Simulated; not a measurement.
All numbers below come from DFT PBE, scalar-relativistic, plane waves, PAW. Cutoff 420 eV, Γ-centred meshes of about 0.25 Å⁻¹ or finer for metals and 0.3 Å⁻¹ for insulators (2π included), Gaussian smearing. No spin polarisation.

These are static total energies at zero pressure.

Two relaxed structures of BiP₃S₂:

A.

```
Bi P S
1.0
     3.49573    0.00000    0.00000
    -1.74786    3.02739    0.00000
     0.00000    0.00000   12.91421
Bi P S
1 3 2
Direct
  0.00000 0.00000 0.35256
  0.66667 0.33333 0.65418
  0.00000 0.00000 0.74475
  0.00000 0.00000 0.09416
  0.33333 0.66667 0.01353
  0.33333 0.66667 0.50082
```

B.

```
Bi P S
1.0
     3.47099    0.00000    0.00000
    -1.73550    3.00597    0.00000
     0.00000    0.00000   10.63544
Bi P S
1 3 2
Cartesian
  0.0000 0.0000 0.0000
  0.0000 2.0040 6.7145
  0.0000 0.0000 5.3177
  1.7355 1.0020 3.9210
  0.0000 2.0040 2.4601
  1.7355 1.0020 8.1753
```

Question: Which form is favoured at zero pressure, and by what margin per atom?

Answer: B is lower, by 94 meV/atom. A has space group P3m1 (No. 156), 22.8 Å³/atom and no gap on its mesh; B has space group P-3m1 (No. 164), 18.5 Å³/atom and no gap. Counting S atoms around Bi and P (those within 1.25 times the shortest such distance or 1.15 times the sum of covalent radii, 1.27 where that leaves under three; the shortest distance is added where it exceeds 1.18 times the sum of covalent radii; a slash parts the counts of unlike sites), A has Bi 3, P 3/3 from 2.8 Å/6 from 3.7 Å and B has Bi 6 from 3.2 Å, P 3/6 from 3.5 Å. A and B both hold P–P nets. Even the lower one lies +0.13 eV/atom against the reference forms of the elements (uncorrected), so neither is stable at this level. Both come from trial cells of a structure search, whose lowest cell (Pc, 21.3 Å³/atom) lies 101 meV/atom below the lower of the two.

Weakly bound directions are ill-defined at this level, which has no dispersion term (P3m1), and this can change margins and order among such cells. Spin–orbit coupling, which can matter for Bi, is left out. With atoms moved at random, B (by 101 meV/atom) fell into a lower structure. A had no clear such test and can be a saddle point. Some structure types and database cells were kept out of the candidates from the start, so a known form may be missing.

Run times: 3 of the runs behind this (PBE cell relaxation; inputs of 6 to 12 atoms) took 83 s to 11 min of wall time each, on one thread of Intel Xeon 6975P-C (Granite Rapids). Launch command: `dft run input.yaml --threads 1 --pin off --max-ram 2560MiB --backend cpu --events-out ev --progress --plain --runs-dir out`. The hosts were shared, and the program was a development build.
